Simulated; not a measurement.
# NiCl2, rutile type: two electronic states of one cell, part 2 of 2

Aim: solve NiCl2, rutile type (a borrowed structure type, volume estimated) from each of its saved states, at one geometry and mesh, and see which is lowest and how they differ.

DFT, PBE, with U_eff = 4.06 eV on Ni d, plane waves, PAW.

**4. State B: the run**

The input, input.yaml:

```yaml
crystal:
  lattice:
    - [5.55920365, 0.0, 0.0]
    - [0.0, 5.55920365, 0.0]
    - [0.0, 0.0, 3.65435184]
  atoms:
    - { symbol: Ni, position: [0.0, 0.0, 0.0], spin: 2.0 }
    - { symbol: Ni, position: [0.5, 0.5, 0.5], spin: 2.0 }
    - { symbol: Cl, position: [0.304, 0.304, 0.0] }
    - { symbol: Cl, position: [0.696, 0.696, 0.0] }
    - { symbol: Cl, position: [0.804, 0.196, 0.5] }
    - { symbol: Cl, position: [0.196, 0.804, 0.5] }
kpoints:
  mp_grid: { grid: [4, 4, 7], shift: [0, 0, 0] }
magnetization:
  spin_polarized: true
scf:
  occupations: { method: fermi_dirac, width: 0.0187 }
  lower_state_search: "off"
  max_iter: 200
hamiltonian:
  pseudopotentials: { kind: paw }
  xc: pbe
  hubbard:
    projectors: all-electron-ortho-atomic
    sites: [{ species: Ni, l: d, u_eff: 4.06 }]
basis:
  ecutwfc: 420
  fft_grid_basis: typed
output:
  forces: true
  stress: true
  eigenvalues: true
  bader: true
  populations: true
  elf: true
  write_potential: true
  volumetric_format: npy
  dos:
    e_range: [-12, 8]
    de: 0.05
    projected: { site_lists: { Cl: [Cl], Ni: [Ni] } }
checkpoint:
  read: saved_state
```

What it wrote:

```text
Warning: checkpoint.read: basis.xc_grid differs: saved 1, current 2 (points along each axis for each point of the dense box; where the key is left out runs that use forces, runs that use the stress, dielectric runs by a finite field, finite-displacement phonons, runs of phonons.displacement_patterns under a GGA or a meta-GGA, phonons by method: dfpt, dielectric runs by the response, runs on support functions, runs on PAW files under a meta-GGA or a hybrid on one, runs at kind: all_electron or under a hybrid on a GGA, runs under a text's formulas of a gradient, and runs on PAW files that evaluate rPW86 or Becke's exchange or LYP's correlation can take a finer level, which can go by the root key accuracy; a number is taken as typed: the saved number, typed, holds this deck to the state's level, where the deck is accepted there); the SCF iterates at this deck's level from the saved density; a trajectory continued from that state goes on on another energy surface; basis.xc_grid: 1, typed and accepted, keeps it on the saved one
Warning: RAYON_NUM_THREADS=1 ignored (pool sized by the plan → 1); use --threads N
Ni: projections on atomic orbitals take those of the free atom [Ne] 3s2 3p6 3d8 4s2, of charge +0.00 (hamiltonian.pseudopotentials.projection_atoms); the dataset's partial waves leave at most 1.6e-6 of an orbital's norm unspanned inside its sphere
Cl: projections on atomic orbitals take those of the free atom [Ne] 3s2 3p5, of charge +0.00 (hamiltonian.pseudopotentials.projection_atoms); the dataset's partial waves leave at most 2.1e-7 of an orbital's norm unspanned inside its sphere
Engine: dft, aarch64-unknown-linux-gnu
Pseudopotentials: kind: paw
Pseudopotential: Ni, paw, valence charge 18, recommended cutoff 420 eV (normal), Ni.paw
Pseudopotential: Cl, paw, valence charge 7, recommended cutoff 420 eV (normal), Cl.paw
Functional definition: PBE
  parameter kappa = 0.804
  parameter beta = 0.06672455060314922
  exchange = pbe_x(kappa = kappa, mu = beta*pi^2/3)
  correlation = pbe_c(beta = beta)
Crystal: 6 atoms, lattice volume = 112.937 Å³
Basis set: ecut = 420 eV, 2201 PW (Γ), exchange–correlation on 80×80×50 points (8 copies of the dense FFT grid, shifted against one another)
Bands: 41, of which v1, the nominal top of the filled ones, is band 32 counted from 1 (31 counted from 0)
Symmetry: 16 space group operations
Space group: P42/mnm (ITA 136), of the structure as read, at distance tolerance 4.8e-5 Å
Magnetic group: BNS 136.495 (UNI 1155), of the structure as read, at distance tolerance 4.8e-5 Å
k-points: 24 of 112
Non-local potential: Ni, projectors of the file, l = 0: 3, l = 1: 2, l = 2: 3, l = 3: 1
Non-local potential: Cl, projectors of the file, l = 0: 2, l = 1: 2, l = 2: 2
PAW form: soft (Blöchl's): semilocal exchange-correlation on the pseudo side does not see the compensation charge
PAW one-centre angular grid: Ni, 590 points (default); XC on 64 Gauss nodes
PAW one-centre angular grid: Cl, 110 points (default); XC on 64 Gauss nodes
Initial density: read from a saved state, or passed on in memory by an earlier SCF of this step, an earlier step, the calling program or the single point that the run made first
Starting moments: Σ|m| = 4 μB on 2 of 6 sites; this step starts from the density that it was given
Initial wavefunctions: pseudopotential atomic-orbital guess
Functional: x = pbe(κ = 0.804, μ = 0.2195149727645171), c = pbe(β = 0.06672455060314922)
iter 1 solved again at ethr=8.64e-5 eV; its pass at ethr=3.10e-3 eV (dr2=5.53e-2 eV) is discarded
SCF iter   1: F=—  HF=-15997.408369 eV  |F-HF|=—  |Δ(HF+E_count)|=         —  Δρ=2.94e-2 (↑4.16e-3 ↓2.94e-2)  dr2=5.44e-2  dr2_m=2.43e-1  M=4.000 μB ∫|m|=4.094 μB  β_m=1.00  ethr=8.64e-5  ⟨swp⟩=2.4  Hψ=10451  notcnv=0
preconditioner: auto → Resta (q_TF=auto, 2.482 Å⁻¹)  ε∞=5.2  [insulator: Δε(μ)=1.623 eV  Ē_g=11.775 eV  σ=0.019 eV  W_gap=1.00  n_scr=30 (ndim 8)  ℏωp=24.2 eV  f_vac=0.056  D(μ)=0.00/eV (n_scr^D=0)  ε∞_Penn≈5.2]
spin=Collinear: Resta preconditioning applied to the charge; magnetization (m = ρ↑ − ρ↓) channel mixes plain (no charge-response kernel on spin).
SCF iter   2: F=—  HF=-15998.468595 eV  |F-HF|=—  |Δ(HF+E_count)|=    1.06e0  Δρ=1.05e-2 (↑1.05e-2 ↓9.66e-3)  dr2=2.60e-2  dr2_m=7.41e-4  M=4.000 μB ∫|m|=4.036 μB  β_m=1.00  ethr=8.51e-5  ⟨swp⟩=3.6  Hψ=4304  notcnv=0
SCF iter   3: F=—  HF=-15998.817846 eV  |F-HF|=—  |Δ(HF+E_count)|=   3.49e-1  Δρ=1.62e-3 (↑1.62e-3 ↓1.43e-3)  dr2=8.57e-4  dr2_m=5.84e-5  M=4.000 μB ∫|m|=4.033 μB  β_m=0.30  ethr=4.06e-5  ⟨swp⟩=3.2  Hψ=3885  notcnv=0
SCF iter   4: F=—  HF=-15998.832408 eV  |F-HF|=—  |Δ(HF+E_count)|=   1.46e-2  Δρ=3.73e-4 (↑3.73e-4 ↓3.25e-4)  dr2=2.07e-4  dr2_m=3.41e-5  M=4.000 μB ∫|m|=4.033 μB  β_m=0.30  ethr=1.34e-6  ⟨swp⟩=2.1  Hψ=3574  notcnv=0  defer=10
SCF iter   5: F=—  HF=-15998.832912 eV  |F-HF|=—  |Δ(HF+E_count)|=   5.05e-4  Δρ=1.77e-4 (↑1.77e-4 ↓9.24e-5)  dr2=1.68e-5  dr2_m=1.12e-5  M=4.000 μB ∫|m|=4.033 μB  β_m=0.30  ethr=3.23e-7  ⟨swp⟩=2.0  Hψ=3209  notcnv=0  defer=10
SCF iter   6: F=—  HF=-15998.832938 eV  |F-HF|=—  |Δ(HF+E_count)|=   2.55e-5  Δρ=1.22e-4 (↑1.22e-4 ↓7.46e-5)  dr2=7.21e-6  dr2_m=7.10e-6  M=4.000 μB ∫|m|=4.033 μB  β_m=0.30  ethr=2.63e-8  ⟨swp⟩=1.5  Hψ=2607  notcnv=0  defer=10
Mixer restart at iter 6: flushing history
spin-set hold released at iteration 6 (site moments contracting): the magnetisation degrees of freedom join the quasi-Newton model from the next iteration; the mixer history was flushed
SCF iter   7: F=—  HF=-15998.832955 eV  |F-HF|=—  |Δ(HF+E_count)|=   1.69e-5  Δρ=8.62e-5 (↑8.62e-5 ↓6.89e-5)  dr2=4.22e-6  dr2_m=4.63e-6  M=4.000 μB ∫|m|=4.033 μB  β_m=0.65  ethr=1.13e-8  ⟨swp⟩=1.0  Hψ=1958  notcnv=0  defer=10
SCF iter   8: F=—  HF=-15998.832976 eV  |F-HF|=—  |Δ(HF+E_count)|=   2.17e-5  Δρ=5.00e-5 (↑5.00e-5 ↓4.73e-5)  dr2=5.29e-6  dr2_m=6.43e-8  M=4.000 μB ∫|m|=4.033 μB  β_m=0.54  ethr=6.60e-9  ⟨swp⟩=2.0  Hψ=3494  notcnv=0  defer=10
SCF iter   9: F=—  HF=-15998.832975 eV  |F-HF|=—  |Δ(HF+E_count)|=   1.27e-6  Δρ=1.45e-5 (↑6.97e-6 ↓1.45e-5)  dr2=4.59e-7  dr2_m=5.39e-8  M=4.000 μB ∫|m|=4.033 μB  β_m=0.66  ethr=6.60e-9  ⟨swp⟩=2.0  Hψ=3353  notcnv=0  defer=10
SCF iter  10: F=-15998.832975 eV  HF=-15998.832975 eV  |F-HF|=3.07e-8  |Δ(HF+E_count)|=   2.09e-7  Δρ=5.67e-6 (↑2.32e-6 ↓5.67e-6)  dr2=5.57e-8  dr2_m=6.63e-9  M=4.000 μB ∫|m|=4.033 μB  ethr=1.56e-10  ⟨swp⟩=6.1  Hψ=12007  notcnv=0
the search or the solves at the SCF's close seem to have found levels that the self-consistency loop had missed (the run counts 2). By its estimate they hold under 1e-12 electrons; where the run keeps them, the occupations were computed again with them
SCF 1 converged in 10 iterations: F = -15998.832975 eV  dr2 = 5.57e-8
SCF converged after 10 iterations
Magnetization: 4.0000 μB (34.0000 up, 30.0000 down)
Absolute magnetization: 4.0301 μB (∫|ρ↑−ρ↓|, with the PAW one-centre terms)
Spin contamination: 0.0048 ħ² per cell (⟨S²⟩ above its minimum at these occupations)
Per-site moments (μB) at R_I (Å): [(1.6420442401842335, 0.9858824102071311), (1.642044240184235, 0.9858824102071312), (0.14005953330756118, 0.9858824102071311), (0.14005953330756105, 0.9858824102071312), (0.14005953330756085, 0.9858824102071312), (0.140059533307561, 0.9858824102071312)]
Free energy (F): -15998.832975 eV
Harris-Foulkes:  -15998.832975 eV  (|F-HF|=3.07e-8)
Internal energy: -15998.832975 eV  (E = F + TS)
E sigma→0 (E₀):  -15998.832975 eV
Fermi energy:    6.473517 eV
--- Per-component energies (eV) ---
  E_band       = -1049.350583
  E_kinetic    = 1196.648928
  E_local      = -11196.924998  (includes V_loc(G=0)·N_el)
  E_nonlocal   = 1396.144740
  E_hartree    = 4663.779865
  E_xc         = -592.872592
  E_vxc        = -699.895984  (∫ρ·V_xc dr)
  E_hubbard    = 1.413689  (on-site DFT+U / exact-exchange correction)
  E_vhub       = -31.100319  (the Hubbard potential's part of the band-sum identity)
  E_paw        = -5900.502359  (= ΣΔE_a)
  E_vpaw       = -1041.787575  (= ΣTr[D̂ρ^β])
  E_aug_tail   = 0.001382  (compensation charges beyond the density's cutoff)
  E_ewald      = -5566.521630
  E_smearing   = -0.000000  (= −TS)
  E_closure    = 0.000000  (closes the sum)
  Σ components = -15998.832975   (vs F -15998.832975, Δ=0.00e0)
--- Forces (eV/Å), atoms counted from 1 ---
  atom   1  Ni     0.00000000    -0.00000000     0.00000000
  atom   2  Ni     0.00000000     0.00000000     0.00000000
  atom   3  Cl    -0.02909852    -0.02909852     0.00000000
  atom   4  Cl     0.02909852     0.02909852     0.00000000
  atom   5  Cl    -0.02909852     0.02909852     0.00000000
  atom   6  Cl     0.02909852    -0.02909852     0.00000000
  max |Σ_I F_I| component: 1.04e-17 eV/Å
--- Stress (GPa, compression-positive) ---
        4.850232       0.000000       0.000000
        0.000000       4.850232       0.000000
        0.000000       0.000000       2.793164
  P = ⅓ Tr σ = 4.1645 GPa (41.645 kbar)
--- Band table (eV; the first three rows and the last of 48) ---
  k-point 0 ↑: bands = ["-98.6937", "-98.6937", "-59.1077", "-59.1077", "-59.0546", "-59.0546", "-59.0156", "-59.0156", "-9.5860", "-8.3282", "-8.3124", "-8.3124", "-0.6932", "-0.5653", "-0.1575", "-0.1575", "0.7644", "1.1016", "1.3748", "1.5521", "1.5521", "1.6337", "1.9584", "2.4981", "2.4981", "2.7292", "3.5300", "4.4162", "5.1262", "5.1262", "5.2251", "5.2793", "5.2793", "5.5028", "9.9698", "11.8490", "12.3872", "12.3872", "13.5456", "13.6292", "16.7764"]
  k-point 1 ↑: bands = ["-98.6937", "-98.6937", "-59.1078", "-59.1078", "-59.0546", "-59.0546", "-59.0156", "-59.0156", "-9.4835", "-8.3291", "-8.3038", "-8.3038", "-0.5645", "-0.5210", "-0.1089", "-0.1089", "0.8512", "0.9856", "1.3770", "1.4631", "1.4631", "1.6333", "1.6337", "2.6982", "2.6982", "2.9484", "3.5603", "3.7915", "4.6473", "4.6473", "5.0413", "5.2609", "5.2609", "5.3338", "10.5037", "12.3910", "13.0309", "13.1472", "13.1472", "14.5896", "16.4693"]
  k-point 2 ↑: bands = ["-98.6937", "-98.6937", "-59.1082", "-59.1082", "-59.0546", "-59.0546", "-59.0156", "-59.0156", "-9.2071", "-8.3726", "-8.2838", "-8.2838", "-0.4169", "-0.2531", "0.0586", "0.0586", "0.5716", "1.0769", "1.2746", "1.2746", "1.3397", "1.4819", "1.6159", "2.6892", "3.0227", "3.0227", "3.1765", "3.6731", "3.9361", "3.9361", "4.4823", "4.8949", "5.0852", "5.0852", "11.1118", "13.0536", "13.6836", "14.7553", "14.7553", "15.5012", "15.6300"]
  k-point 23 ↓: bands = ["-96.6141", "-96.6141", "-57.0551", "-57.0551", "-57.0243", "-57.0243", "-57.0091", "-57.0091", "-8.3948", "-8.3948", "-8.0437", "-8.0437", "0.3855", "0.3855", "1.1537", "1.1537", "2.4312", "2.4312", "2.5216", "2.5216", "3.1007", "3.1007", "3.2558", "3.2558", "3.3388", "3.3388", "4.8739", "4.8739", "4.9581", "4.9581", "7.8285", "7.8285", "7.8647", "7.8647", "11.3177", "11.3177", "13.8420", "13.8420", "14.9171", "14.9171", "16.2159"]
Occupation matrices written to <dir>
--- Löwdin populations: 6 sites ---
  site symbol       q [e]    m [muB]
     0     Ni     16.9252     1.6006
     1     Ni     16.9252     1.6006
     2     Cl      7.4601     0.1982
     3     Cl      7.4601     0.1982
     4     Cl      7.4601     0.1982
     5     Cl      7.4601     0.1982
  spilling = 0.004829 (of n_electrons = 64.000000)
--- Bader charges: 6 sites ---
  site symbol  charge [e]  shift [e]    m [muB]
     0     Ni      1.0961     0.0006     1.6527
     1     Ni      1.0961     0.0006     1.6527
     2     Cl     -0.5480     0.0003     0.1737
     3     Cl     -0.5480     0.0003     0.1737
     4     Cl     -0.5480     0.0003     0.1737
     5     Cl     -0.5480     0.0003     0.1737
  estimated error of the sums over rays = 5.3e-4 e
```

It took 52 s on 1 thread of an Arm CPU, shared host; peak memory 0.49 GiB.

**5. What state B looks like**

Counts of states in windows (eV from the Fermi level; tetrahedra), total and projected:

| from | to | total | up | down | Cl p | Ni d |
| --- | --- | --- | --- | --- | --- | --- |
| -8.0 | -7.0 | 0.03 | 0.03 | 0.00 | 0.01 | 0.01 |
| -7.0 | -6.0 | 4.24 | 4.00 | 0.24 | 1.27 | 2.77 |
| -6.0 | -5.0 | 6.31 | 4.23 | 2.08 | 2.48 | 3.47 |
| -5.0 | -4.0 | 8.02 | 3.93 | 4.09 | 2.44 | 5.30 |
| -4.0 | -3.0 | 8.25 | 2.50 | 5.75 | 4.72 | 3.27 |
| -3.0 | -2.0 | 5.24 | 2.52 | 2.72 | 4.02 | 1.09 |
| -2.0 | -1.0 | 7.57 | 4.46 | 3.12 | 6.84 | 0.67 |
| -1.0 | 0.0 | 0.34 | 0.33 | 0.01 | 0.29 | 0.04 |
| 0.0 | 1.0 | 0.44 | 0.00 | 0.44 | 0.02 | 0.40 |
| 1.0 | 2.0 | 3.38 | 0.00 | 3.38 | 0.66 | 2.61 |
| 2.0 | 3.0 | 0.18 | 0.00 | 0.18 | 0.05 | 0.12 |
| 3.0 | 4.0 | 0.01 | 0.01 | 0.00 | 0.00 | 0.00 |

On the mesh the valence top lies at -0.77 eV and the conduction bottom at 0.73 eV on this scale.

By element, from the tables in the log (a charge is positive for electrons lost): Löwdin charges also hold the electrons that the projection spills.

| element | atoms | Bader charge (e) | Bader volume (Å³) | Löwdin charge (e) | Bader moment, size (μB) |
| --- | --- | --- | --- | --- | --- |
| Ni | 2 | +1.10 | 10.4 | +1.07 | 1.65 |
| Cl | 4 | -0.55 | 23.0 | -0.46 | 0.17 |

Löwdin charges rest on a small set of atomic orbitals that misses 0.5 % of the electrons, so they need not add up to the cell's charge and can differ from Bader's even in sign.

Eigenvalues of the corrected shells' occupation matrices:

| atom | shell | spin | eigenvalues |
| --- | --- | --- | --- |
| Ni1 | d | up | 1.00 1.00 1.00 1.00 1.00 |
| Ni1 | d | down | 0.19 0.20 0.99 0.99 1.00 |
| Ni2 | d | up | 1.00 1.00 1.00 1.00 1.00 |
| Ni2 | d | down | 0.19 0.20 0.99 0.99 1.00 |

The main site moments: Ni1 up, Ni2 up.

**6. The states side by side**

The summary covers parts 1 to 2.

| state | free energy (meV/atom) | largest site moment (μB) | size of the net moment (μB/cell) | gap (eV) | pressure (GPa) | largest force (eV/Å) | SCF cycles |
| --- | --- | --- | --- | --- | --- | --- | --- |
| A | 0.0 | 1.58 | 0.00 | 1.94 | 3.5 | 0.04 | 12 |
| B | 23.9 | 1.64 | 4.00 | 1.50 | 4.2 | 0.04 | 10 |

What this shows: State A lies lowest, 23.9 meV per atom under state B. Gaps that take in a band path and gaps read on the mesh alone aren't sampled alike. At the same volume their pressures differ by 0.7 GPa. Every run converged, so convergence alone does not show that a state is the lowest.

Caveats: gaps of Fe, Co and Ni magnets can come out low on these datasets.
